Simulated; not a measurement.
Method: DFT PBE, scalar-relativistic, plane waves, PAW. Settings: cutoff 420 eV, Γ-centred meshes spaced at most about 0.3 Å⁻¹, and about 0.25 Å⁻¹ or finer for metals (2π included), Gaussian smearing. No spin polarisation.

These are static total energies at zero pressure.

Two relaxed structures of ZnGe2N2:

A.

```
Zn Ge N
1.0
     3.03729    0.00000    0.00000
    -1.51864    2.63037    0.00000
     0.00000    0.00000    9.68793
Zn Ge N
1 2 2
Direct
  0.00000 0.00000 0.00000
  0.33333 0.66667 0.24493
  0.66667 0.33333 0.75507
  0.33333 0.66667 0.68144
  0.66667 0.33333 0.31856
```

B.

```
Zn Ge N
1.0
     6.37627   -2.99554    0.00000
     6.37627    2.99554    0.00000
     0.00000    0.00000    5.24798
Zn Ge N
2 4 4
Direct
  0.13888 0.86112 0.29314
  0.86112 0.13888 0.79314
  0.33763 0.04900 0.31055
  0.95100 0.66237 0.31055
  0.66237 0.95100 0.81055
  0.04900 0.33763 0.81055
  0.35765 0.12762 0.64488
  0.87238 0.64235 0.64488
  0.64235 0.87238 0.14488
  0.12762 0.35765 0.14488
```

Question: Which is lower in energy, and by how much?

Answer: B is lower, by 129 meV/atom. A has space group P-3m1 (No. 164), 15.5 Å³/atom and no gap on its mesh; B has space group Cmc2_1 (No. 36), 20.0 Å³/atom and no gap. Even the lower one lies +0.20 eV/atom against the reference forms of the elements (uncorrected), so neither is stable at this level. In A, Zn is surrounded by 6 Ge at 2.95 Å and 6 Zn at 3.04 Å; Ge has 3 N at 1.89 Å and 3 Zn at 2.95 Å; N has 3 Ge at 1.89 Å. In B, around Zn lie 2 Ge at 2.47 Å; around Ge lie 3 N at 1.87–1.89 Å and 1 Zn at 2.47 Å; N has 3 Ge at 1.87–1.89 Å. Both come from invented guesses.

No dispersion correction is applied, so the spacing and binding between layers, chains or molecules are poorly described (P-3m1), and this can change margins and order among such cells. The zero gap of P-3m1 may come from the functional, which often closes small gaps. Cells relaxed within their symmetry can be saddle points.
